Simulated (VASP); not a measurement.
Runs of VASP 6.6.1 on Si49H20. The cell holds a slab with vacuum, 69 atoms: a = 10.862 Å, b = 10.862 Å, c = 23.428 Å, α = 90.00°, β = 90.00°, γ = 90.00°. The cell was built by a generator and needn't be a form met in nature.

```tsv
task	level	potentials or basis	cell	k mesh	cutoff (eV)	dipole correction	grid for exact exchange (PRECFOCK)	screening parameter	gap on the mesh (eV)	largest force (eV/Å)
single point	RPBE	VASP PAW PBE potentials, release 64 (Si, H)	as given	1 × 1 × 1	400	-	-	-	0.53	0.44
single point	PBE+D3(BJ)	VASP PAW PBE potentials, release 64 (Si, H)	as given	1 × 1 × 1	400	yes	-	-	0.50	0.36
single point	optB86b-vdW	VASP PAW PBE potentials, release 64 (Si, H)	as given	1 × 1 × 1	400	-	-	-	0.51	0.38
single point	PBE+D3(BJ)	VASP PAW PBE potentials, release 64 (Si, H)	as given	2 × 2 × 1	400	-	-	-	(a)	0.35
single point	LDA	VASP PAW LDA potentials, release 64 (Si, H)	as given	1 × 1 × 1	400	-	-	-	0.45	0.39
single point	HSE06+D3(BJ)	VASP PAW PBE potentials, release 64 (Si, H)	as given	1 × 1 × 1	400	-	Normal	0.2 1/A	1.04	0.58
single point	PBE+D4	VASP PAW PBE potentials, release 64 (Si, H)	as given	1 × 1 × 1	400	-	-	-	0.50	0.35
single point	PBE+D3(BJ)	VASP PAW PBE potentials, release 64 (Si, H)	as given	1 × 1 × 1	520	-	-	-	0.50	0.36
single point	PBE	VASP PAW PBE potentials, release 64 (Si, H)	as given	1 × 1 × 1	400	-	-	-	0.50	0.39
single point	PBE+D3(BJ)	VASP PAW PBE potentials, release 64 (Si, H)	as given	1 × 1 × 1	400	-	-	-	0.11	(b)
relaxation of the atoms	PBE+D3(BJ)	VASP PAW PBE potentials, release 64 (Si, H)	atoms relaxed	1 × 1 × 1	400	-	-	-	0.50	-
single point	PBE+D3(BJ)	VASP PAW PBE potentials, release 64 (Si, H)	as given	1 × 1 × 1	250	-	-	-	0.50	0.35
```

Alike in all rows: no spin polarisation; smearing gaussian 0.05 eV.

Estimate the missing entries.

(a) 0.48; (b) 2.26.

Caveats: the PAW data sets were made with another functional, which shifts forces and pressure a little (some runs).

A k mesh can miss the band edges.

Cost: 12 timed runs behind this (inputs of 69 atoms) took 52 s to 21 min of wall time each (median 2 min), on 8 MPI ranks of Intel Xeon 6975P-C (Granite Rapids). Of these: LDA single point, 75 s; PBE single point, 96 s; RPBE single point, 1.9 min; PBE+D4 single point, 2 min; HSE06+D3(BJ) single point, 11 min; PBE+D3(BJ) relaxation, 21 min. Launch command of the longest: `mpirun -np 8 vasp_gam > vasp.out`. Each time covers all that its run computed. The hosts were shared with other jobs, which can slow a run.
